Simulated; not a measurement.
Below is a relaxed structure of Ta₃Si₃N. The cell was found from a structure generator's guess, not taken from experiment.

All numbers below come from DFT PBE, scalar-relativistic, plane waves, PAW. Cutoff 420 eV, Γ-centred mesh, Gaussian smearing, no spin polarisation.

```cif
data_structure
_symmetry_space_group_name_H-M 'P 1'
_symmetry_Int_Tables_number 1
_cell_length_a 5.3956
_cell_length_b 5.3956
_cell_length_c 4.0692
_cell_angle_alpha 90.000
_cell_angle_beta 90.000
_cell_angle_gamma 120.000
_cell_volume 102.59
loop_
_atom_site_label
_atom_site_type_symbol
_atom_site_fract_x
_atom_site_fract_y
_atom_site_fract_z
_atom_site_occupancy
Ta1 Ta 0.33333 0.66667 0.50000 1
Ta2 Ta 0.66667 0.33333 0.50000 1
Ta3 Ta 0.00000 0.00000 0.50000 1
Si1 Si 0.35610 0.00000 0.00000 1
Si2 Si 0.00000 0.35610 0.00000 1
Si3 Si 0.64390 0.64390 0.00000 1
N1 N 0.00000 0.00000 0.00000 1
```

The zero of energy is the elements' standard structures at the same level (N₂ as a molecule); no fitted shifts are applied.

Question: What space group does it have?

Answer: P-62m (No. 189). Conventional cell: a = 5.396 Å, c = 4.069 Å. Ta on a site of symmetry -6 is surrounded by 6 Si at 2.68 Å and 6 Ta at 3.12 Å; around Ta on a site of symmetry -62m lie 2 N at 2.03 Å, 6 Si at 2.80 Å and 6 Ta at 3.12 Å; Si has 1 N at 1.92 Å and 6 Ta at 2.68–2.80 Å; N is surrounded by 3 Si at 1.92 Å and 2 Ta at 2.03 Å.

Question: What is its formation energy per atom?

Answer: −0.32 eV/atom.

Question: Is it a metal?

Answer: Yes, bands cross the Fermi level on the 6×6×8 mesh.

The last run used a 6×6×8 mesh (in the run's order of axes) for its 7-atom cell and Gaussian smearing of 0.10 eV. Spin–orbit coupling, which can matter for Ta, is left out. A later test with randomly moved atoms came back to the same energy, though modes that don't fit the test's cell weren't probed. Another cell of the same search, in R3m, lies 56 meV/atom lower, so this cell isn't the stable form at this level.

Wall times with 7 atoms in the input, where recorded: PBE single point (2 runs), 24 to 25 s each; PBE cell relaxation (3 runs), 39 to 62 s each. They ran on one thread of Intel Xeon Platinum 8259CL (Skylake/Cascade Lake). Launch command: `dft run input.yaml --threads 1 --pin off --max-ram 2560MiB --backend cpu --events-out ev --progress --plain --runs-dir out`. The times give a sense of scale, and aren't a controlled comparison. The hosts were shared, and the program was a development build.
